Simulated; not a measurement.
All numbers below come from an electronic-structure code, DFT PBE, scalar-relativistic, plane waves, PAW. Cutoff 420 eV, Γ-centred meshes of about 0.25 Å⁻¹ or finer for metals and 0.3 Å⁻¹ for insulators (2π included), Gaussian smearing. No spin polarisation.

All energies are static (0 K, no zero-point motion).

Two relaxed structures of Ti₂Ge₅Ru:

A.

```
CELL_PARAMETERS angstrom
4.09780 0.00000 0.00000
0.00000 4.09780 0.00000
0.00000 0.00000 7.95985
ATOMIC_POSITIONS crystal
Ti 0.00000 0.00000 0.10348
Ti 0.50000 0.50000 0.62323
Ge 0.50000 0.00000 0.32731
Ge 0.00000 0.50000 0.32731
Ge 0.50000 0.00000 0.85801
Ge 0.00000 0.50000 0.85801
Ge 0.00000 0.00000 0.60437
Ru 0.50000 0.50000 0.01980
```

B.

```
CELL_PARAMETERS angstrom
4.78396 0.00000 0.00000
0.00000 1.45524 9.48945
0.00000 -1.45524 9.48945
ATOMIC_POSITIONS crystal
Ti 0.00000 0.91428 0.91428
Ti 0.50000 0.08616 0.08616
Ge 0.50000 0.70420 0.70420
Ge 0.50000 0.33939 0.33939
Ge 0.00000 0.27743 0.27743
Ge 0.00000 0.53987 0.53987
Ge 0.50000 0.46975 0.46975
Ru 0.00000 0.66892 0.66892
```

Problem. Which would you expect to be lower, and how large is the difference?

Solution. B is lower, by 9 meV/atom. A has space group P4mm (No. 99), 16.7 Å³/atom and no gap on its mesh; B has space group Amm2 (No. 38), 16.5 Å³/atom and no gap. Counting Ge atoms around Ru and Ti (those within 1.25 times the shortest such distance or 1.15 times the sum of covalent radii, 1.27 where that leaves under three; a plus sign parts nearer from farther groups; a slash parts the counts of unlike sites), A has Ti 8/12, Ru 4 and B has Ti 4+4/12, Ru 5. B holds Ge–Ge pairs (shortest 2.47 Å); in A the shortest Ge–Ge distance is 2.88 Å, near bonding range too. In A, around Ti on its first site lie 8 Ge at 2.72–2.83 Å and 4 Ru at 2.97 Å; around Ge on a site of symmetry 2mm lie 2 Ti at 2.72 Å, 6 Ge at 2.90–3.01 Å, 2 Ti at 3.12 Å and 2 Ru at 3.19 Å; Ru is surrounded by 4 Ge at 2.42 Å, 4 Ti at 2.97 Å, 1 Ti at 3.16 Å and 4 Ge at 3.19 Å; 3 more sites not described. In B, Ti on its first site is surrounded by 2 Ge at 2.79 Å, 2 Ti at 2.91 Å and 10 Ge at 2.98–3.14 Å; Ge on its first site has 2 Ru at 2.48 Å, 2 Ti at 2.67 Å, 4 Ge at 2.91–2.95 Å and 4 Ge at 3.13 Å; around Ru lie 5 Ge at 2.45–2.52 Å, 2 Ru at 2.91 Å and 4 Ti at 3.21 Å; 5 more sites not described. Both come from trial cells of a structure search, whose lowest cell (P4/mbm, 16.3 Å³/atom) lies 85 meV/atom below the lower of the two.

For metals, differences of a few meV/atom aren't resolved. A magnetic state wasn't ruled out in cells without spin, among them P4mm. Cells relaxed within their symmetry can be saddle points. Some candidate types were left out of the draw beforehand, so a known form may be missing.

Wall times, where recorded: PBE single point (8 atoms), 68 s; PBE cell relaxation (3 runs, 8 to 16 atoms), 5.7 to 20 min each. They ran on one thread of Intel Xeon at 2.5 GHz (Skylake/Cascade Lake). Launch command: `dft run input.yaml --threads 1 --pin off --max-ram 2560MiB --backend cpu --events-out ev --progress --plain --runs-dir out`. The times give a sense of scale, and aren't a controlled comparison. The hosts were shared with other jobs. The program was a development build.
